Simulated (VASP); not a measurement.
# NaF: G0W0 on PBE, by volume over the given one and cell

NaF, Fm-3m (no. 225), 2 atoms in the cell. PBE, GW; PAW potentials Na_sv_GW, F_GW (PBE set).

| Volume over the given one | Cell | Quasiparticle gap on the mesh (eV) | Gap of the starting point on the mesh (eV) | Quasiparticle gap at the zone centre (eV) | Starting gap at the zone centre (eV) | Correction of the gap between the band edges on the mesh (eV) | Time (s) |
|---|---|---|---|---|---|---|---|
| 0.94 | scale = 0.94 | 11.02 | 6.64 | 11.02 | 6.64 | 4.38 | 20 |
| 0.97 | scale = 0.97 | 10.81 | 6.46 | 10.81 | 6.46 | 4.35 | 21 |
| 1 | as given | 10.63 | 6.30 | 10.63 | 6.30 | 4.33 | 23 |
| 1.03 | scale = 1.03 | 10.44 | 6.14 | 10.44 | 6.14 | 4.30 | 21 |

Limits: the gaps are those between levels on the mesh, so a band edge that lies off it isn't seen.

## Input of the first row

INCAR.step1:
```
SYSTEM = NaF
PREC = Accurate
ENCUT = 600
ISMEAR = 0
SIGMA = 0.05
LASPH = .TRUE.
LREAL = .FALSE.
GGA = PE
ALGO = Normal
EDIFF = 1E-8
NELM = 150
LWAVE = .TRUE.
LCHARG = .FALSE.
KPAR = 4
```

INCAR.step2, as INCAR.step1 but for:
```
- ALGO = Normal
- NELM = 150
+ ALGO = Exact
+ NELM = 1
+ ISTART = 1
+ NBANDS = 156
+ LOPTICS = .TRUE.
```

INCAR.step3:
```
SYSTEM = NaF
PREC = Accurate
ENCUT = 600
ISMEAR = 0
SIGMA = 0.05
LASPH = .TRUE.
LREAL = .FALSE.
GGA = PE
ALGO = EVGW0
NBANDS = 156
NBANDSGW = 12
ENCUTGW = 200
NOMEGA = 48
PRECFOCK = Fast
ISTART = 1
LWAVE = .FALSE.
LCHARG = .FALSE.
NELMGW = 1
KPAR = 4
```

KPOINTS:
```
k-points
0
Gamma
  4 4 4
```

POSCAR:
```
NaF
1.0
    0.0000000000      2.2726397722      2.2726397722
    2.2726397722      0.0000000000      2.2726397722
    2.2726397722      2.2726397722      0.0000000000
Na F
1 1
Direct
    0.0000000000      0.0000000000      0.0000000000
    0.5000000000      0.5000000000      0.5000000000
```

Commands (each step's output is kept before the next begins):
```
cat potpaw_PBE.64/Na_sv_GW/POTCAR potpaw_PBE.64/F_GW/POTCAR > POTCAR
cp INCAR.step1 INCAR
mpirun -np 4 vasp_std > vasp.out
cp INCAR.step2 INCAR
mpirun -np 4 vasp_std > vasp.out
cp INCAR.step3 INCAR
mpirun -np 4 vasp_std > vasp.out
```

VASP 6.6.1 took 20 s on 4 cores (Intel Xeon 6975P-C (Granite Rapids)), a shared host.
